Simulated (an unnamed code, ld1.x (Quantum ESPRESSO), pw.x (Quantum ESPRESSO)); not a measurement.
**From atom to crystal: TM potential for platinum**

```
Element                 : Pt
Generator               : ld1.x (Quantum ESPRESSO) 7.5
Type                    : norm-conserving Troullier–Martins (Kleinman–Bylander form)
Functional              : PBE
Relativity              : scalar-relativistic
Frozen core             : [Xe] 4f14
Valence charge          : 10
Reference configuration : 5d9 6s1 6p0
Partial waves           : 6p (bound, empty): rc 3.88 bohr; 5d (bound): rc 1.55 bohr; 5f channel at -0.1 Ry: rc 3.65 bohr; 6s (bound): rc 1.75 bohr
Local potential         : the s channel
Core correction         : a·sin(br)/r model core inside 1.25 bohr
```

Atomic tests: cutoffs needed: 40 Ry and 70 Ry (the cutoffs (Ry, on a coarse ladder) from which the occupation-weighted sum of valence levels, in a spherical-Bessel basis at the reference potential, stays within 10 and 1 mRy of its value at 400 Ry); ghost test: no extra level below or beside the all-electron valence levels (p, d, f, s tested) (spherical-Bessel basis up to 400 Ry, 20 bohr box); largest excitation error: -337 meV (all-electron minus pseudo) for 5d7 6s0 6p0, out of 7 test configurations.

Crystal test: bcc Pt in pw.x 7.5, no spin, 15³ k-points, Fermi–Dirac smearing 0.01 Ry, cutoffs 85/340 Ry. The reference is all-electron LAPW (unnamed code) with the same functional, mesh and smearing; V0 and B0 come from Birch–Murnaghan fits to the pressures at five volumes. Errors are pseudo minus all-electron; Δ is the rms difference of the E(V) curves that follow from these fits, minima aligned, over ±6 % about the mean V0. Mesh and smearing are coarse, so the numbers serve the comparison and aren't converged zero-temperature values; the lattice is a test structure that the element need not adopt.

All-electron: a0 = 3.165 Å (V0 = 15.85 Å³/atom), B0 = 235.3 GPa.

**Question.** How far does the potential miss the all-electron equation of state?

**Answer.** mean pressure error (GPa): +2.24; a0 (Å): 3.175; a0 error (%): +0.31; B0 error (%): -1.5; Δ (meV/atom): 7.7. The largest radius (3.88 bohr) exceeds half the bond length (2.59 bohr), so the spheres overlap, which is one possible source of error among others.

```json
{"V (Å³/atom)": "15.066", "P all-electron (GPa)": "13.63", "P pseudo (GPa)": "16.31"}
{"V (Å³/atom)": "15.463", "P all-electron (GPa)": "6.17", "P pseudo (GPa)": "8.62"}
{"V (Å³/atom)": "15.859", "P all-electron (GPa)": "-0.19", "P pseudo (GPa)": "2.04"}
{"V (Å³/atom)": "16.255", "P all-electron (GPa)": "-5.60", "P pseudo (GPa)": "-3.55"}
{"V (Å³/atom)": "16.652", "P all-electron (GPa)": "-10.19", "P pseudo (GPa)": "-8.36"}
```

**Question.** At the middle volume, how do free energy and pressure move when the wave cutoff is lowered (ecutrho kept at four times it)?

**Answer.**

```
cutoff (Ry)  shift of F (meV/atom)  shift of P (GPa)
         38                 +208.2            -15.50
         51                  +39.8             -0.16
         68                  +12.8             -0.90
```

The run at the middle volume (120 k-points, 7 iterations) took about 11 s on one core of a shared host (AMD EPYC 9R45 96-Core Processor, 96 threads, 376 GiB, load 40).
